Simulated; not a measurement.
All numbers below come from DFT PBE, scalar-relativistic, plane waves, PAW. Settings: cutoff 420 eV, Γ-centred meshes spaced at most about 0.3 Å⁻¹, and about 0.25 Å⁻¹ or finer for metals (2π included), Gaussian smearing. Collinear spin in cells that started with moments and kept them past the coarse steps, no spin elsewhere.

Temperature and zero-point effects are left out. All come from trial cells, and lower structures may exist.

Question: Which of these relaxed structures of AlV3N4 is the lowest in energy?
A.

```xyz
8
Lattice="2.7657 0.0000 0.0000 -1.3828 2.3952 0.0000 0.0000 0.0000 10.4810" Properties=species:S:1:pos:R:3 pbc="T T T"
Al    1.3828    0.7984    5.2405
V     1.3828    0.7984    0.0000
V     1.3828    0.7984    2.6333
V     1.3828    0.7984    7.8477
N     0.0000    1.5968    1.3188
N     0.0000    1.5968    3.9569
N     0.0000    1.5968    6.5241
N     0.0000    1.5968    9.1622
```

B.

```xyz
8
Lattice="-2.0603 2.0603 4.1306 2.0603 -2.0603 4.1306 2.0603 2.0603 -4.1306" Properties=species:S:1:pos:R:3 pbc="T T T"
Al    0.0000    0.0000    0.0000
V     0.0000    2.0603    2.0653
V     2.0603    0.0000    2.0653
V     0.0000    0.0000    4.1306
N     2.0603    0.0000    0.0000
N     0.0000    0.0000    6.3019
N     0.0000    2.0603    0.0000
N     0.0000    0.0000    1.9594
```

Answer: A. It has Al and V ordered on tungsten carbide sites, space group P-6m2 (No. 187); the next, B, with Al and V ordered on rock salt sites, space group I4/mmm (No. 139), lies 43 meV/atom higher. Largest moments: A no spin, B 0.8 μB. Counting N atoms around Al and V (those within 1.25 times the shortest such distance or 1.15 times the sum of covalent radii), the lowest and the next both have Al 6, V 6.

The magnetic state reached may not be the lowest. Trial moments died out on the coarse mesh in P-6m2; another magnetic start might hold. Cells relaxed within their symmetry can be saddle points. Some candidate types were left out of the draw beforehand, so a known form may be missing.

Wall time of the runs with 8 atoms in the input, where recorded: PBE single point, 48 s; PBE cell relaxation (2 runs), 4.2 to 23 min each. They ran on one thread of Intel Xeon at 2.5 GHz (Skylake/Cascade Lake). Launch command: `dft run input.yaml --threads 1 --pin off --max-ram 2560MiB --backend cpu --events-out ev --progress --plain --runs-dir out`. The times give a sense of scale, and aren't a controlled comparison. The hosts were shared with other jobs. The program was a development build.
